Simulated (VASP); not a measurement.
## Si2HC2: single point with LDA

Si2HC2, a slab with vacuum:

```
C Si H
1.0
     3.08000    0.00000    0.00000
    -1.54000    2.66736    0.00000
     0.00000    0.00000   23.79000
C Si H
4 4 2
Direct
  0.00000 0.00000 0.32224
  0.33333 0.66667 0.42564
  0.66667 0.33333 0.53111
  0.33333 0.66667 0.63604
  0.33333 0.66667 0.34671
  0.66667 0.33333 0.45192
  0.33333 0.66667 0.55706
  0.00000 0.00000 0.66161
  0.00000 0.00000 0.73830
  0.00000 0.00000 0.27555
```

```json
{
 "Program": "VASP 6.6.1",
 "Task": "single point",
 "Functional": "LDA",
 "Potentials or basis": "VASP PAW LDA potentials, release 64 (C, Si, H)",
 "Cutoff": "450 eV",
 "k mesh": "8 × 8 × 1",
 "Occupations": "gaussian, width 0.05 eV",
 "Spin": "no spin polarisation"
}
```

| Item | Value |
| --- | --- |
| Largest force | 2.647 eV/Å |
| Band gap on the k mesh | 2.50 eV, indirect (least direct gap 3.60 eV) |

Forces on the atoms (eV/Å):
```
C    0.000  0.000  0.013
C    0.000  0.000  0.019
C    0.000  0.000  0.022
C    0.000  0.000  0.158
Si   0.000  0.000 -0.023
Si   0.000  0.000 -0.017
Si   0.000  0.000 -0.045
Si   0.000  0.000  2.520
H    0.000  0.000 -2.647
H    0.000  0.000  0.001
```

Levels at points of the mesh, in eV from the valence-band top:
```
           k point  band 14  band 15  band 16  band 17  band 18  band 19  band 20  band 21
(0.00, 0.00, 0.00)    -0.33    -0.33     0.00     0.00     3.77     4.89     5.21     5.63
(0.50, 0.00, 0.00)    -2.28    -1.83    -1.22    -1.10     2.50     2.62     4.27     4.99
```

Wall time 34 s on 1 thread of Intel(R) Xeon(R) 6975P-C (Granite Rapids) (shared host), peak memory 0.23 GiB.

 A hybrid or GW would open this gap; LDA tends to underestimate it.
